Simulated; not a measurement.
Equation of state of nickel, simple cubic

Theory: DFT, LDA (PW92), plane waves (420 eV) with PAW, scalar-relativistic. (PAW data from PBE, frozen cores regenerated.)

The cell is scaled uniformly from the relaxed one, with fractional coordinates and shape fixed. Energies are extrapolated to zero smearing, pressures are those at the given smearing. Magnetic state: ferromagnetic.

```csv
V (Å³/atom),E − E₀ (meV/atom),P (GPa),sphere moment (μB)
10.158,122.6,32.24,0.35
10.620,49.7,18.93,0.39
11.082,11.1,8.36,0.43
11.543,0.0,-0.03,0.46
12.005,10.4,-6.66,0.50
12.467,37.8,-11.88,0.54
12.928,78.5,-15.97,0.59
```

Task: Fit a third-order Birch-Murnaghan equation.

Result: V₀ = 11.53 Å³/atom, B₀ = 187 GPa, B₀′ = 4.9.

Timing: 7 timed runs behind this took 6.6 to 9.4 s of wall time each (median 7.8 s), on 2 threads (processor not recorded). The program was a development build.
